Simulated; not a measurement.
# ThN (WC type): response to moved atoms and strain

Aim: move atoms of ThN (WC type) or strain its cell, and read the forces, the stress and the rise in energy. The start comes from a prototype table, not from a measured structure.

Program: an electronic-structure code. Level of theory: DFT PBEsol, scalar-relativistic, plane waves, PAW. These are calculated values, not measurements.

### Step 1. The structure to begin with

It takes space group P-6m2 (No. 187, hexagonal). Conventional cell: a = 3.451 Å, b = 3.451 Å, c = 3.236 Å, α = 90.00°, β = 90.00°, γ = 120.00°. Around Th (site symmetry -6m2) lie 6 N at 2.57 Å. N (site symmetry -6m2) has 6 Th at 2.57 Å as nearest neighbours.

As a file:

```cif
data_structure
_symmetry_space_group_name_H-M 'P-6m2'
_symmetry_Int_Tables_number 187
_cell_length_a 3.4512
_cell_length_b 3.4512
_cell_length_c 3.2360
_cell_angle_alpha 90.000
_cell_angle_beta 90.000
_cell_angle_gamma 120.000
_cell_volume 33.38
loop_
_atom_site_label
_atom_site_type_symbol
_atom_site_symmetry_multiplicity
_atom_site_Wyckoff_symbol
_atom_site_fract_x
_atom_site_fract_y
_atom_site_fract_z
_atom_site_occupancy
Th1 Th 1 a 0.00000 0.00000 0.00000 1
N1 N 1 f 0.66667 0.33333 0.50000 1
```

This cell comes from an earlier session at PBEsol: 16.690 Å³/atom at 0.00 GPa, on a 10×10×10 mesh.

The changes: atom 1 (Th) moved 0.2 Å along z; strain e5 = +0.01, atoms carried along.

### Step 2. Atom 1 (Th) moved 0.2 Å along z

Input file input.yaml:

```yaml
crystal:
  lattice:
    - [3.4512446866, 1.0e-10, 0.0]
    - [-1.7256223434, 2.9888655732, 0.0]
    - [0.0, 0.0, 3.2359930737]
  atoms:
    - { symbol: Th, position: [0.0, 0.0, 0.0618048294] }
    - { symbol: "N", position: [0.6666666667, 0.3333333333, 0.5] }
basis:
  ecutwfc: 420
  ecutrho_ratio: 4
kpoints:
  mp_grid: { grid: [10, 10, 10] }
hamiltonian:
  xc: pbesol
scf:
  occupations: { method: gaussian, width: 0.05 }
output:
  forces: true
  stress: true
  eigenvalues: true
```

Launch:

```
> dft run input.yaml --threads 4 --pin off --max-ram 4096MiB --backend cpu --events-out ev --progress --plain --runs-dir out
```

The log of the run (excerpt; [...] marks lines left out):

```text
Warning: RAYON_NUM_THREADS=4 ignored (pool sized by the plan → 4); use --threads N
[...]
Pseudopotentials: kind: paw
Pseudopotential: Th, paw, valence charge 12, recommended cutoff 420 eV (normal), Th.paw
Pseudopotential: N, paw, valence charge 5, recommended cutoff 420 eV (normal), N.paw
Functional definition: PBEsol
[...]
Crystal: 2 atoms, lattice volume = 33.380 Å³
Basis set: ecut = 420 eV, 647 PW (Γ), exchange–correlation on 48×48×48 points (8 copies of the dense FFT grid, shifted against one another)
Bands: 13, of which v1, the nominal top of the filled ones, is band 9 counted from 1 (8 counted from 0)
Symmetry: 6 space group operations
Space group: P3m1 (ITA 156), of the structure as read, at distance tolerance 3.2e-5 Å
k-points: 116 of 1000 (time reversal used)
[...]
SCF iter   1: F=—  HF=-13437.030556 eV  |F-HF|=—  |Δ(HF+E_count)|=         —  Δρ=1.72e-2  dr2=1.14e-1  ethr=1.77e-3  ⟨swp⟩=4.1  Hψ=7251  notcnv=0
[...]
SCF iter   6: F=-13437.008373 eV  HF=-13437.008373 eV  |F-HF|=2.85e-9  |Δ(HF+E_count)|=   4.31e-7  Δρ=7.79e-6  dr2=9.97e-9  ethr=5.88e-10  ⟨swp⟩=7.1  Hψ=8076  notcnv=0
[...]
SCF converged after 6 iterations
Free energy (F): -13437.008373 eV
[...]
E sigma→0 (E₀):  -13437.007925 eV
Entropy (-TS):   -0.000897 eV (-0.449 meV/atom)
Fermi energy:    17.410059 eV
[...]
--- Forces (eV/Å), atoms counted from 1 ---
  atom   1  Th    -0.00000000    -0.00000000    -0.98570303
  atom   2  N      0.00000000    -0.00000000     0.98568678
[...]
--- Stress (GPa, compression-positive) ---
        2.165219       0.000000      -0.000000
        0.000000       2.165219       0.000000
       -0.000000       0.000000       2.849814
  P = ⅓ Tr σ = 2.3934 GPa (23.934 kbar)
--- Band table (eV; the first three rows and the last of 116) ---
  k-point 0: bands = ["-22.0852", "0.8244", "0.9746", "0.9746", "3.0302", "13.7740", "13.7740", "14.2171", "15.9656", "17.3224", "19.5252", "19.5252", "20.0550"]
[...]
```

Run time: 4.4 s. Hardware: 4 threads of an x86-64 CPU, shared host; peak memory 0.41 GiB.

This gives: volume 16.690 Å³/atom, pressure 2.39 GPa, metallic.

Forces on the atoms, as numbers:

```csv
atom,x (eV/Å),y (eV/Å),z (eV/Å)
Th1,0.000,0.000,-0.986
N2,0.000,0.000,0.986
```

### Step 3. Strain e5 = +0.01, atoms carried along

Input file input.yaml:

```yaml
crystal:
  lattice:
    - [3.4512446866, 1.0e-10, 0.0172562234]
    - [-1.7256223434, 2.9888655732, -0.0086281117]
    - [0.0161799654, 0.0, 3.2359930737]
  atoms:
    - { symbol: Th, position: [0.0, 0.0, 0.0] }
    - { symbol: "N", position: [0.6666666667, 0.3333333333, 0.5] }
basis:
  ecutwfc: 420
  ecutrho_ratio: 4
kpoints:
  mp_grid: { grid: [10, 10, 10] }
hamiltonian:
  xc: pbesol
scf:
  occupations: { method: gaussian, width: 0.05 }
output:
  forces: true
  stress: true
  eigenvalues: true
```

Launch:

```
> dft run input.yaml --threads 4 --pin off --max-ram 4096MiB --backend cpu --events-out ev --progress --plain --runs-dir out
```

The log of the run (excerpt; [...] marks lines left out):

```text
Warning: RAYON_NUM_THREADS=4 ignored (pool sized by the plan → 4); use --threads N
[...]
[... 4 set-up lines as earlier in the session ...]
[...]
Crystal: 2 atoms, lattice volume = 33.379 Å³
Basis set: ecut = 420 eV, 647 PW (Γ), exchange–correlation on 48×48×48 points (8 copies of the dense FFT grid, shifted against one another)
Bands: 13, of which v1, the nominal top of the filled ones, is band 9 counted from 1 (8 counted from 0)
Symmetry: 2 space group operations
Space group: C2 (ITA 5), of the structure as read, at distance tolerance 3.2e-5 Å
k-points: 282 of 1000 (time reversal used)
[...]
SCF iter   1: F=—  HF=-13437.133117 eV  |F-HF|=—  |Δ(HF+E_count)|=         —  Δρ=1.84e-2  dr2=1.40e-1  ethr=1.77e-3  ⟨swp⟩=4.1  Hψ=17335  notcnv=0
[...]
SCF iter   6: F=-13437.106132 eV  HF=-13437.106132 eV  |F-HF|=1.42e-8  |Δ(HF+E_count)|=   6.15e-7  Δρ=8.75e-6  dr2=2.15e-8  ethr=5.88e-10  ⟨swp⟩=7.5  Hψ=19586  notcnv=0
[...]
SCF converged after 6 iterations
Free energy (F): -13437.106132 eV
[...]
E sigma→0 (E₀):  -13437.104929 eV
Entropy (-TS):   -0.002406 eV (-1.203 meV/atom)
Fermi energy:    17.331499 eV
[...]
--- Forces (eV/Å), atoms counted from 1 ---
  atom   1  Th     0.00000000    -0.00058424    -0.00000000
  atom   2  N     -0.00000000     0.00058400    -0.00000000
[...]
--- Stress (GPa, compression-positive) ---
        0.014238       0.000000      -0.148906
        0.000000      -0.002014      -0.000000
       -0.148906      -0.000000       0.025328
  P = ⅓ Tr σ = 0.0125 GPa (0.125 kbar)
--- Band table (eV; the first three rows and the last of 282) ---
  k-point 0: bands = ["-22.1202", "0.9537", "0.9593", "1.0021", "2.8340", "13.9250", "13.9254", "15.0868", "15.5237", "16.8338", "19.4847", "19.4860", "20.0480"]
[...]
```

It took 9.3 s on 4 threads of an x86-64 CPU, shared host; peak memory 0.48 GiB.

In short: volume 16.690 Å³/atom, pressure 0.01 GPa, a metal on this mesh.

### Step 4. The distortions side by side

| change | change of free energy (meV/atom) | largest force (eV/Å) | largest change of stress (GPa) |
| --- | --- | --- | --- |
| atom 1 (Th) moved 0.2 Å along z | 48.95 | 0.986 | 2.84 |
| strain e5 = +0.01, atoms carried along | 0.07 | 0.001 | 0.15 |

Moving atom 1 by 0.20 Å meets a restoring force of 0.986 eV/Å along the move, a force constant of about 4.9 eV/Å². The strain e5 = +0.01 changes that stress component by -0.15 GPa (compression positive), a ratio of 15 GPa; that is a secant over a finite strain with the atoms carried along, not the elastic constant. No change lowers the energy by more than 0.5 meV/atom; other distortions weren't tried. Spin–orbit coupling is left out, though the cell holds Th; in elements this heavy it can shift levels and gaps by tenths of an eV. Spin polarisation wasn't allowed in this run.
